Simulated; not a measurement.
The computed numbers are results of PBE with spin–orbit coupling (two-component spinors) in a plane-wave PAW code at 420 eV, Γ-centred 8×8×4 mesh, 0.05 eV Gaussian smearing; PAW files: the program's generated set soft_2.

The calculation on XGeS, where X is one element, gave:

* Space group: P4/nmm (No. 129)
* Conventional cell: a = 3.649 Å, b = 3.649 Å, c = 8.088 Å, α = 90.00°, β = 90.00°, γ = 90.00°
* Volume: 17.95 Å³/atom
* Band gap: zero (metallic)
* Density of states at the Fermi level: about 0.06 states/(eV·atom) (so small a value isn't resolved on this mesh)
* Magnetic state: non-magnetic
* Site spin moments: none
* Bulk modulus (Birch–Murnaghan): 119 GPa
* Pressure derivative B0′: 4.5

Sites: X on 2c, Ge on 2a, S on 2c.

Q: Which element is X?
A. Mo
B. Sr
C. Zr
D. Nb

A: C. X is Zr, so the compound is ZrGeS.

The start was a prototype's sites filled with these elements; the Crystallography Open Database holds the compound in this structure.

Cost: 6 of the runs behind this (inputs of 6 atoms) took 95 s to 4.4 min of wall time each (median 1.8 min), on 4 threads of Arm Neoverse V1. The hosts were shared, so the times are rough. The program was a development build.
